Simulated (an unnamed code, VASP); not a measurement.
# Al26N27 (V_Al) in two plane-wave programs

One calculation is typed for both programs; each brings its own data sets. How far apart do they land? The cell is taken from a series of runs on this material, whose earlier steps may have relaxed, scaled, displaced or heated it; both programs get it as it stands.

Method: plane waves, with VASP 6.6.1 beside it; r2SCAN, in the unnamed code.

## (1) Set-up

The cell holds 53 atoms: 26 Al and 27 N. Cell: a = 9.408 Å, b = 9.408 Å, c = 9.408 Å, α = 60.0°, β = 60.0°, γ = 60.0°. It derives from AlN (AlN (F-43m)). Nearest the centre at fractional (0.333, 0.667, 0.667): N41 at 2.14 Å, N35 at 2.14 Å, N43 at 2.15 Å, N44 at 2.15 Å, Al16 at 3.09 Å, Al13 at 3.09 Å, Al7 at 3.09 Å, Al26 at 3.09 Å.

Structure file:

```xyz
53
Lattice="0.0000 6.6525 6.6525 6.6525 0.0000 6.6525 6.6525 6.6525 0.0000" Properties=species:S:1:pos:R:3 pbc="T T T"
Al   13.2850    6.6454    6.6540
Al    8.8678    2.2291    6.6554
Al   11.0565    4.4571    6.6182
Al    8.8678    6.6468    2.2377
Al    4.4302    8.8617    8.8705
Al    6.6542   11.0856    8.8704
Al   11.0564    6.6092    4.4658
Al    6.6541    8.8615   11.0943
Al    8.9056    4.4574    4.4663
Al   13.2878    8.8758    8.8843
Al    8.8303    4.4571    8.8442
Al   11.0558    6.6814    8.8436
Al    8.8302    8.8354    4.4658
Al    4.4300    4.4330    4.4418
Al    6.6785    6.6846    4.4663
Al   11.0557    8.8347    6.6901
Al    6.6784    4.4574    6.6932
Al   13.2881   11.0670   11.0758
Al    8.8664    6.6454   11.0728
Al   11.0968    8.8758   11.0756
Al    8.8664   11.0640    6.6540
Al    4.4501    6.6467    6.6554
Al    6.6781    8.8355    6.6182
Al   11.0969   11.0668    8.8843
Al    6.6781    6.6092    8.8442
Al    8.9024    8.8348    8.8436
N     1.1105    1.1041    1.1127
N     3.3310    3.3193    1.1187
N     5.5498    5.5355    1.1177
N     3.3311    1.1100    3.3281
N     5.5450    3.3239    3.3327
N     7.7587    5.5377    3.3275
N     5.5496    1.1088    5.5442
N     7.7585    3.3186    5.5462
N    10.1051    5.4128    5.4218
N     1.1235    3.3221    3.3307
N     3.3299    5.5354    3.3374
N     5.5422    7.7431    3.3297
N     3.3299    3.3285    5.5442
N     5.5397    5.5375    5.5462
N     7.6338    7.8841    5.4218
N     5.5419    3.3209    7.7516
N     7.6337    5.4127    7.8927
N    10.1083    7.8873    7.8962
N     1.1092    5.5407    5.5493
N     3.3251    7.7566    5.5506
N     5.5432    9.9746    5.5637
N     3.3251    5.5420    7.7652
N     5.5403    7.7625    7.7712
N     7.7565    9.9813    7.7702
N     5.5431    5.5549    9.9832
N     7.7564    7.7614    9.9899
N     9.9641    9.9736    9.9822
```

## (2) the unnamed code: single point, r2SCAN

The unnamed code runs on its PAW soft_1 files.

With cell and atoms fixed, the geometry can't cause a difference; cores, projectors, grids and the points listed under the comparison can.

The input, input.yaml:

```yaml
crystal:
  checkpoint: "../qm3.relax.run"
  host: checkpoint
basis:
  ecutwfc: 500
  xc_grid: 2
hamiltonian:
  xc: r2scan
  pseudopotentials: { kind: paw, paw: { folder: soft_1 } }
kpoints:
  mp_grid: { grid: [2, 2, 2], shift: [0.5, 0.5, 0.5] }
scf:
  occupations: { method: fermi_dirac, width: 0.01 }
  max_iter: 80
output:
  forces: true
  eigenvalues: true
  charged_corrections: { defect_position: [0.333333, 0.666667, 0.666667] }
checkpoint:
  read: "../qm3.relax.run"
  write: "../qm3.point_neutral.run"
  compress: false
  write_wavefunctions: false
  write_every: 100000
magnetization:
  spin_polarized: true
  initial_magnetization: 1
  spin_locking: { lock_magnetization: hard }
```

Started as:

```console
dft run input.yaml --threads 8 --pin off --max-ram 15073MiB --backend cpu --events-out ev --progress --plain --runs-dir out
```

Numbers of over 12 decimals in the logs are rounded to 6 here.

The log of the run:

```text
Warning: This run holds its total moment fixed (magnetization.spin_locking.lock_magnetization: hard) and mixes its density by anderson or broyden (scf.mixing.algorithm, typed or taken by auto). Slabs with a fixed moment have converged under broyden above another state at the same moment, at the default mixing steps and at smaller ones, and under scf.lower_state_search: standard, light or off a state that such a mixer [...]
checkpoint.read: neither the saved density nor the saved orbitals are used: the state is of another total charge, and does not settle where this run's electrons and spins go. The run starts from its atoms. Which states do: the manual's quickstart, A charge series.
crystal.checkpoint: the structure is that of <dir>, a `relax` run, at its step 7: its result, under r2scan at a charge of -3 e; 53 atoms read, 0 with a starting moment; this deck's charge is 0 e; no density is read with it (checkpoint.read); crystal.structure_sha256 for this input is
Engine: dft, x86_64-unknown-linux-gnu
Pseudopotentials: kind: paw
Pseudopotential: Al, paw, valence charge 3, recommended cutoff 500 eV (meta_gga), soft_1/Al.paw
Pseudopotential: N, paw, valence charge 5, recommended cutoff 500 eV (meta_gga), soft_1/N.paw
Functional definition: r2SCAN
  parameter k0 = 0.174
  parameter k1 = 0.065
  parameter a1 = 4.9479
  exchange = r2scan_x(k0 = k0, k1 = k1, a1 = a1)
  correlation = r2scan_c
Crystal: 53 atoms, lattice volume = 588.824 Å³
Basis set: ecut = 500 eV, 15065 PW (Γ), exchange–correlation on 144×144×144 points (8 copies of the dense FFT grid, shifted against one another)
Bands: 160, of which v1, the nominal top of the filled ones, is band 107 counted from 1 (106 counted from 0)
Symmetry: 1 space group operations
Space group: P1 (ITA 1), of the structure as read, at distance tolerance 8.4e-5 Å
Magnetic group: BNS 1.1 (UNI 1), of the structure as read, at distance tolerance 8.4e-5 Å
k-points: 4 of 8 (time reversal used)
Non-local potential: Al, projectors of the file, l = 0: 2, l = 1: 2, l = 2: 1
Non-local potential: N, projectors of the file, l = 0: 2, l = 1: 2, l = 2: 1
PAW form: soft (Blöchl's): semilocal exchange-correlation on the pseudo side does not see the compensation charge
PAW frozen core: Al, regenerated for the run's functional (the file was generated under x = pbe(κ = 0.804, μ = 0.219515), c = pbe(β = 0.066725))
PAW frozen core: N, regenerated for the run's functional (the file was generated under x = pbe(κ = 0.804, μ = 0.219515), c = pbe(β = 0.066725))
PAW one-centre angular grid: Al, 302 points (default); XC on 160 Gauss nodes
PAW one-centre angular grid: N, 302 points (default); XC on 160 Gauss nodes
Initial density: superposition of atomic densities (chi_scale 0.1, normalization cell, long waves kept (reshape's long-wave potential 0.06 eV rms))
Starting moments: Σ|m| = 1 μB on 53 of 53 sites
Initial wavefunctions: pseudopotential atomic-orbital guess
Functional: x = r2scan, c = r2scan; τ floored in thin density (d = 2e-4 eV/Å³)
SCF iter   1: F=—  HF=-24540.068066 eV  |F-HF|=—  |Δ(HF+E_count)|=         —  Δρ=6.27e-2 (↑6.27e-2 ↓6.26e-2)  dr2=1.15e2  dr2_τ=3.18e0  dr2_m=1.49e-1  M=1.000 μB ∫|m|=1.009 μB  β_m=1.20  ethr=3.10e-3  ⟨swp⟩=6.0  Hψ=5577  notcnv=0  defer=162
preconditioner: auto → Kerker (q_TF=auto, 2.303 Å⁻¹)  [metal: Δε(μ)=0.017 eV  Ē_g=14.714 eV  σ=0.010 eV  W_gap=0.37  n_scr=112 (ndim 8)  ℏωp=22.3 eV  f_vac=0.000  D(μ)=36.03/eV (n_scr^D=338)]
spin=Collinear: Kerker preconditioning applied to the charge; magnetization (m = ρ↑ − ρ↓) channel mixes plain (no charge-response kernel on spin).
SCF iter   2: F=—  HF=-24521.039269 eV  |F-HF|=—  |Δ(HF+E_count)|=    1.90e1  Δρ=3.80e-2 (↑3.73e-2 ↓3.80e-2)  dr2=4.28e1  dr2_τ=2.22e-1  dr2_m=5.57e-2  M=1.000 μB ∫|m|=1.163 μB  β_m=1.20  ethr=3.10e-3  ⟨swp⟩=2.2  Hψ=2375  notcnv=0  defer=384  κ⁻¹=1.0e0(r=1)
SCF iter   3: F=—  HF=-24515.001714 eV  |F-HF|=—  |Δ(HF+E_count)|=    6.04e0  Δρ=1.85e-2 (↑1.85e-2 ↓1.83e-2)  dr2=6.73e0  dr2_τ=8.95e-2  dr2_m=4.44e-3  M=1.000 μB ∫|m|=1.275 μB  β_m=1.20  ethr=3.10e-3  ⟨swp⟩=3.0  Hψ=1817  notcnv=0  defer=384  κ⁻¹=1.1e-1(r=2)
SCF iter   4: F=—  HF=-24515.429257 eV  |F-HF|=—  |Δ(HF+E_count)|=   4.28e-1  Δρ=1.29e-2 (↑1.28e-2 ↓1.29e-2)  dr2=2.49e0  dr2_τ=2.88e-2  dr2_m=3.20e-3  M=1.000 μB ∫|m|=1.224 μB  β_m=1.20  ethr=3.10e-3  ⟨swp⟩=3.4  Hψ=2090  notcnv=0  defer=381  κ⁻¹=9.4e-3(r=3)
[...]
atom   3  Al     0.04420862    -0.51309755     0.04011469
  atom   4  N     -0.42221229     0.59258523    -0.35179488
  atom   5  Al     1.14064670    -0.97672123     1.96868395
  atom   6  N     -0.62723056     0.26680907    -0.31701561
  atom   7  Al     0.03466259     0.03359964    -0.44678594
  atom   8  N     -0.34281296    -0.34213033     0.50948586
  atom   9  Al     0.25014089     0.25022974     0.30572691
  atom  10  N     -0.03249992    -0.03428985    -0.03100635
  atom  11  Al    -0.17763407    -0.17526633     0.22468425
  atom  12  N      0.25139840     0.25004171     0.55731774
  atom  13  Al     1.05463960     2.02001473    -0.97937036
  atom  14  N     -0.59623144    -0.32299670     0.26602122
  atom  15  Al    -0.24663259     0.23946552    -0.18527928
  atom  16  N      0.26984772     0.61041026     0.32852469
  atom  17  Al    -1.91550456    -0.94897308    -1.03509139
  atom  18  N     -0.21857128     0.10805810     0.13476431
  atom  19  Al     0.48746259    -0.48383968    -0.41430512
  atom  20  N     -0.74812815     0.13372979    -0.21188836
  atom  21  Al     2.42217820    -1.31034454     1.37546988
  atom  22  N     -0.40017247     0.28568507    -0.68199679
  atom  23  Al     1.04020977    -1.82195361     0.94594969
  atom  24  N      0.03321889     0.63817417     0.04611053
  atom  25  Al     2.02208532     1.05114444    -0.97857715
  atom  26  N     -0.32147441    -0.59541898     0.26543979
[...]
atom  46  Al    -0.97793324     1.13971461     1.96991317
  atom  47  N      0.26846152    -0.62907898    -0.31718487
  atom  48  Al    -0.48542564     0.48951136    -0.41416286
  atom  49  N      0.13269424    -0.74812456    -0.20915961
  atom  50  Al    -1.31122040     2.42168905     1.37616138
  atom  51  N      0.28552227    -0.40045244    -0.68141107
  atom  52  Al    -1.82086695     1.03995802     0.94752991
  atom  53  N      0.64020933     0.03188920     0.04614612
  max |Σ_I F_I| component: 9.38e-3 eV/Å
--- Band table (eV; the first three rows and the last of 8) ---
  k-point 0 ↑: bands = [... 103 lower, 5.6903, 5.6915, 5.9373, 5.9386, 6.6189, 10.9460, 11.0797, 11.1667, ... 49 higher]
  k-point 1 ↑: bands = [... 103 lower, 5.6109, 5.7055, 5.7941, 5.8868, 6.4203, 10.4485, 11.3235, 11.3900, ... 49 higher]
  k-point 2 ↑: bands = [... 103 lower, 5.6100, 5.7069, 5.7976, 5.8774, 6.5536, 10.4447, 11.3090, 11.3896, ... 49 higher]
  k-point 3 ↓: bands = [... 103 lower, 5.7918, 5.8826, 6.0493, 6.4672, 6.8730, 10.4505, 11.3347, 11.3890, ... 49 higher]
```

Wall time 1.9 min (8 threads of AMD EPYC 7R43 (Zen 3), shared host); peak memory 4.5 GiB.

The column dr2 measures how far the density is from self-consistency, as an energy; F and HF (Harris–Foulkes) agree once it is small.

## (3) VASP: single point, r2SCAN

The same cell, functional, mesh and smearing now go to VASP, with its own data sets.

Lines of VASP's logs that name or quote its potential files are left out.

The input, INCAR:

```
SYSTEM = Al26N27
PREC = Accurate
ENCUT = 580
EDIFF = 1E-06
NELM = 200
ISMEAR = -1
SIGMA = 0.01
LREAL = Auto
ALGO = Normal
METAGGA = R2SCAN
LASPH = .TRUE.
NBANDS = 144
ISPIN = 2
MAGMOM = 0 -0 -0 0 -0 -0 -0 -0 -0 -0 0 -0 -0 -0 -0 -0 0 -0 -0 -0 0 -0 -0 -0 0 -0 0 -0 0 0 -0 0 0 -0 0.37 -0.02 -0 0.08 0 -0 0.37 -0.03 -0.49 0.33 0 -0 0.07 0 -0 0 -0.02 -0 0.08
LORBIT = 11
LWAVE = .FALSE.
LCHARG = .FALSE.
ISIF = 2
ISYM = 0
NUPDOWN = 1
GGA_COMPAT = .FALSE.
LMIXTAU = .TRUE.
KPAR = 4
```

The input, POSCAR:

```
Al26N27
1.0
    0.0000000000      6.6525027110      6.6525027110
    6.6525027110      0.0000000000      6.6525027110
    6.6525027110      6.6525027110      0.0000000000
Al N
26 27
Direct
    0.0010796057      0.9991457383      0.9978503731
    0.0012581161      0.9991804474      0.3338175361
    0.0014124226      0.9934378360      0.6685731464
    0.0012532838      0.3351165108      0.9978865273
    0.9997725094      0.3336357364      0.3323149248
    0.9997643727      0.3336275997      0.6666225140
    0.0013908434      0.6698987963      0.9920984904
    0.9997543489      0.6679386266      0.3322948664
    0.0013592960      0.6700092878      0.6686798175
    0.3361349635      0.9993414509      0.9980745758
    0.3360392153      0.9934158674      0.3339448978
    0.3359019362      0.9934642946      0.6684372218
    0.3360355693      0.3352540704      0.9920984904
    0.3340753996      0.3336175759      0.3322948664
    0.3361460608      0.3352225230      0.6686798175
    0.3358932975      0.6697565245      0.9921267632
    0.3361243099      0.6699875369      0.3339035105
    0.6655198782      0.9993831052      0.9980693364
    0.6652936038      0.9991568308      0.3336377446
    0.6655104118      0.9993736388      0.6686889923
    0.6652825113      0.3349428327      0.9978503731
    0.6653172204      0.3351213430      0.3338175361
    0.6595746090      0.3352756496      0.6685731464
    0.6654782239      0.6699981905      0.9980745758
    0.6595526404      0.6699024423      0.3339448978
    0.6596010676      0.6697651632      0.6684372218
    0.0831479520      0.0841110929      0.0828160235
    0.0832018822      0.0849659510      0.4157491198
    0.0829300103      0.0850878301      0.7491579378
    0.0832047184      0.4170679454      0.0836539833
    0.0835506588      0.4174138859      0.4161010532
    0.0831655655      0.4170287924      0.7492564601
    0.0829337407      0.7504617514      0.0837450766
    0.0831536500      0.7505474080      0.4157030145
    0.0548227620      0.7601721918      0.7588219891
    0.4155863035      0.0850846222      0.0837927730
    0.4166030244      0.0850764112      0.4154735121
    0.4156794528      0.0848332872      0.7482601002
    0.4165985245      0.4167969676      0.0837450766
    0.4166841810      0.4170168770      0.4157030145
    0.4263089648      0.3886859890      0.7588219891
    0.4156783715      0.7495415984      0.0835202523
    0.4262820030      0.7601452300      0.3873544360
    0.4265444375      0.7604076646      0.7590677168
    0.7501544028      0.0840176298      0.0827188368
    0.7502481037      0.0841113308      0.4157131121
    0.7512348184      0.0850980455      0.7481479724
    0.7502478659      0.4170111790      0.0828160235
    0.7511027240      0.4170651092      0.4157491198
    0.7512246031      0.4167932374      0.7491579378
    0.7512213952      0.7494495305      0.0837927730
    0.7512131842      0.7504662514      0.4154735121
    0.7509700602      0.7495426798      0.7482601002
```

The input, KPOINTS:

```
Points of the shifted mesh
8
Reciprocal
 0.2500000000  0.2500000000  0.2500000000 1
 0.2500000000  0.2500000000  0.7500000000 1
 0.2500000000  0.7500000000  0.2500000000 1
 0.2500000000  0.7500000000  0.7500000000 1
 0.7500000000  0.2500000000  0.2500000000 1
 0.7500000000  0.2500000000  0.7500000000 1
 0.7500000000  0.7500000000  0.2500000000 1
 0.7500000000  0.7500000000  0.7500000000 1
```

PAW data sets: Al and N (PBE family, release 64).

Started as:

```console
mpirun -np 8 vasp_std
```

The log of the run:

```text
[banner, memory and clock lines left out]
running    8 mpi-ranks, on    1 nodes
[...]
|                                                                             |
|           W    W    AA    RRRRR   N    N  II  N    N   GGGG   !!!           |
|           W    W   A  A   R    R  NN   N  II  NN   N  G    G  !!!           |
|           W    W  A    A  R    R  N N  N  II  N N  N  G       !!!           |
|           W WW W  AAAAAA  RRRRR   N  N N  II  N  N N  G  GGG   !            |
|           WW  WW  A    A  R   R   N   NN  II  N   NN  G    G                |
|           W    W  A    A  R    R  N    N  II  N    N   GGGG   !!!           |
|                                                                             |
|     For optimal performance we recommend to set                             |
|       NCORE = 2 up to number-of-cores-per-socket                            |
|     NCORE specifies how many cores store one orbital (NPAR=cpu/NCORE).      |
|     This setting can greatly improve the performance of VASP for DFT.       |
[...]
|                                                                             |
|     You enforced a specific xc type in the INCAR file but a different       |
|     [... a line on the potential file left out ...]
|     I HOPE YOU KNOW WHAT YOU ARE DOING!                                     |
|                                                                             |

 LDA part: xc-table for (None), standard interpolation
 POSCAR, INCAR and KPOINTS ok, starting setup
[...]
entering main loop
       N       E                     dE             d eps       ncg     rms          rms(c)
DAV:   1     0.858450354629E+03    0.85845E+03   -0.10777E+05  4608   0.149E+03
DAV:   2    -0.500397879371E+03   -0.13588E+04   -0.13053E+04  5784   0.296E+02
DAV:   3    -0.609561280030E+03   -0.10916E+03   -0.10762E+03  5480   0.900E+01
DAV:   4    -0.611446264677E+03   -0.18850E+01   -0.18788E+01  5408   0.126E+01
[...]
DAV:  20    -0.499816623969E+03   -0.12492E-04   -0.16203E-05  4864   0.171E-02    0.697E-03
DAV:  21    -0.499816625753E+03   -0.17838E-05   -0.31824E-06  3840   0.631E-03    0.276E-03
DAV:  22    -0.499816625828E+03   -0.74957E-07   -0.51135E-07  2848   0.294E-03
   1 F= -.49981663E+03 E0= -.49981663E+03  d E =-.116311E-09  mag=     1.0000
```

OUTCAR, selected parts (step 3):

```text
  FREE ENERGIE OF THE ION-ELECTRON SYSTEM (eV)
  ---------------------------------------------------
  free  energy   TOTEN  =      -499.8166258279 eV

  energy  without entropy=     -499.8166258278  energy(sigma->0) =     -499.81662583

 magnetization (x)
# of ion       s       p       d       tot
------------------------------------------
    1       -0.000   0.000   0.000  -0.000
    2        0.000  -0.000   0.000   0.000
    3       -0.002  -0.003   0.000  -0.005
    4       -0.000  -0.000   0.000  -0.000
    5       -0.000  -0.000   0.000  -0.000
    6       -0.000   0.000   0.000  -0.000
    7       -0.003  -0.006   0.000  -0.008
    8       -0.000  -0.000   0.000  -0.000
    9       -0.003  -0.003   0.000  -0.005
   10       -0.000  -0.000   0.000  -0.000
   11        0.003   0.006   0.000   0.010
   12       -0.002  -0.002   0.000  -0.004
   13       -0.003  -0.006   0.000  -0.008
[...]
--------------------------------------------------
tot          0.018   0.694   0.000   0.712
```

The run ends at a pressure of -6.52 GPa, with forces up to 3.1 eV/Å.

## (4) Comparison

Known differences besides the potentials themselves: VASP starts from the moments at which the unnamed code ended; VASP keeps PBE cores, the unnamed code makes them for the functional; the cutoff is 500 eV in the unnamed code and 580 eV in VASP (PREC = Accurate, projectors in real space); site moments are counted in spheres of each program's own size. Total energies have different zeros and are not compared.

Compared:

| quantity | unnamed code | VASP | difference |
| --- | --- | --- | --- |
| total moment, fixed by the input (μB) | 1.00 | 1.00 | 0.00 |
| moment on N43 (μB) | -0.49 | -0.49 | +0.01 |
| moment on N41 (μB) | 0.37 | 0.38 | -0.01 |
| moment on N35 (μB) | 0.37 | 0.38 | 0.00 |
| moment on N44 (μB) | 0.33 | 0.34 | 0.00 |
| moment on N53 (μB) | 0.08 | 0.07 | +0.01 |
| moment on N38 (μB) | 0.08 | 0.07 | +0.01 |
| moment on N47 (μB) | 0.07 | 0.06 | +0.01 |

Forces on 7 of the 53 atoms, those with the largest forces and the largest differences (eV/Å; atoms numbered as in POSCAR):

```
atom         unnamed x, y, z            VASP x, y, z
 Al3    1.141, -0.977, 1.969    1.163, -0.997, 1.977
 Al7    1.055, 2.020, -0.979    1.069, 2.032, -0.999
Al11    2.422, -1.310, 1.375    2.436, -1.330, 1.397
Al13    2.022, 1.051, -0.979    2.033, 1.069, -0.994
Al17  -1.299, -1.298, -2.334  -1.322, -1.316, -2.346
Al23    -0.978, 1.140, 1.970    -0.993, 1.160, 1.980
Al25    -1.311, 2.422, 1.376    -1.332, 2.437, 1.394
```

The forces differ by 8.3 meV/Å r.m.s., which is 1.1 % of the r.m.s. force of 0.780 eV/Å (both taken over all components).

## (5) Results

* r.m.s. force difference (single point, r2SCAN): 1.1 % of the r.m.s. force

**Reading.** The r.m.s. force difference is 1.1 % of the r.m.s. force (single point, r2SCAN), within the 3 % picked in this series as the mark of a large difference. How closely two codes agree says nothing of how well the functional describes the real material.

[Lines on the potential files, build, host, timing and source positions are cut from VASP's logs without a mark.]

[Logs are printed without paths, hosts, clocks, repeated set-up lines and the standing remarks that a program may print on its own settings, such as how far it seeks lower states.]

[Hosts, paths, dates, database ids (printed as entryN), source tags and the programs' standing remarks are cut or masked in the printed files.]

[VASP runs that did not converge can be left out without a line of their own.]
